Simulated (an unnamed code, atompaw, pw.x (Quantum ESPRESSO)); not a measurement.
## From atom to crystal: PAW (atompaw) potential for Si

- Element: Si
- Generator: atompaw 4.2.0.5
- Type: PAW
- Functional: LDA (PW92)
- Relativity: scalar-relativistic
- Frozen core: [Ne]
- Valence charge: 4
- Reference configuration: 3s2 3p2
- Partial waves: 3s (bound): rc 1.85 bohr; 3s channel at -0.1 Ry: rc 2.05 bohr; 3p (bound): rc 2.05 bohr; 3p channel at 0.9 Ry: rc 2.05 bohr; 3d channel at 0.05 Ry: rc 2.05 bohr; 3d channel at 2.5 Ry: rc 2.05 bohr
- Local potential: bessel scheme, radius 1.65 bohr
- Core correction: smooth core density matched at 1.20 bohr
- Augmentation charge: gaussian compensation charge, radius 1.85 bohr; PAW radius 2.05 bohr; waves and projectors: custom polynom2 7 10 vanderbiltortho

Atomic tests: cutoffs needed: 10 Ry and 18 Ry (the cutoffs (Ry, on a coarse ladder) from which the occupation-weighted sum of valence levels, in a spherical-Bessel basis at the reference potential, stays within 10 and 1 mRy of its value at 400 Ry); ghost test: no extra level below or beside the all-electron valence levels (s, p, d, f tested) (spherical-Bessel basis up to 400 Ry, 20 bohr box); lowest eigenvalue of the overlap operator: 0.08 (s channel).

Crystal test: diamond Si in pw.x 7.5, no spin, 9³ k-points, Fermi–Dirac smearing 0.01 Ry, cutoffs 40/400 Ry. The lattice is a test structure that the element need not adopt, and mesh and smearing are coarse.

pw.x input:

```
&control
  calculation='scf', prefix='x', pseudo_dir='./', outdir='./tmp', tstress=.true., disk_io='low'
/
&system
  ibrav=0, nat=2, ntyp=1, ecutwfc=40, ecutrho=400, nbnd=11,
  occupations='smearing', smearing='fd', degauss=0.01
/
&electrons
  conv_thr=1e-09, mixing_beta=0.4, electron_maxstep=70
/
ATOMIC_SPECIES
Si 1.0 Si.UPF
CELL_PARAMETERS angstrom
  0.00000000 2.70050288 2.70050288
  2.70050288 0.00000000 2.70050288
  2.70050288 2.70050288 0.00000000
ATOMIC_POSITIONS crystal
Si 0.0000 0.0000 0.0000
Si 0.2500 0.2500 0.2500
K_POINTS automatic
9 9 9 0 0 0
```

```bash
pw.x < Si.scf.in > Si.scf.out
```

Problem. How does the run end?

Solution. It converges; the pressure is 0.16 GPa against -0.03 GPa from all-electron LAPW.  The log shows:

```
     total energy              =     -89.29012992 Ry
     estimated scf accuracy    <       0.00017445 Ry
     iteration #  4     ecut=    40.00 Ry     beta= 0.40
     c_bands:  3 eigenvalues not converged
     c_bands:  1 eigenvalues not converged
     c_bands:  4 eigenvalues not converged
     c_bands:  1 eigenvalues not converged
     [... 16 repeated lines left out ...]
     negative rho (up, down):  2.395E-02 0.000E+00
     total energy              =     -89.29344850 Ry
     estimated scf accuracy    <       0.00013863 Ry
     [... 16 iterations left out ...]
     iteration # 21     ecut=    40.00 Ry     beta= 0.40
     negative rho (up, down):  1.726E-02 0.000E+00
     total energy              =     -89.29346918 Ry
     estimated scf accuracy    <       0.00000035 Ry
     iteration # 22     ecut=    40.00 Ry     beta= 0.40
     negative rho (up, down):  1.727E-02 0.000E+00
     total energy              =     -89.29346926 Ry
     estimated scf accuracy    <       0.00000007 Ry
     iteration # 23     ecut=    40.00 Ry     beta= 0.40
     negative rho (up, down):  1.727E-02 0.000E+00
     total energy              =     -89.29346926 Ry
     estimated scf accuracy    <          3.3E-09 Ry
     iteration # 24     ecut=    40.00 Ry     beta= 0.40
     negative rho (up, down):  1.727E-02 0.000E+00
     the Fermi energy is     6.4456 ev
!    total energy              =     -89.29346928 Ry
     estimated scf accuracy    <          7.3E-11 Ry
     smearing contrib. (-TS)   =      -0.00038239 Ry
     The total energy is F=E-TS. E is the sum of the following terms:
     one-electron contribution =       5.87811459 Ry
     hartree contribution      =       1.07724760 Ry
     xc contribution           =      -9.21591248 Ry
     ewald contribution        =     -16.88912557 Ry
     one-center paw contrib.   =     -70.14341103 Ry
     convergence has been achieved in  24 iterations
     negative rho (up, down):  1.727E-02 0.000E+00
          total   stress  (Ry/bohr**3)                   (kbar)     P=        1.59
```

Time and hardware: one of the runs behind this, made with atompaw, needed 1.1 s of wall time on one thread of AMD EPYC 9R45. Command: `atompaw < Si.input > Si.log`. The machine was shared with other jobs.
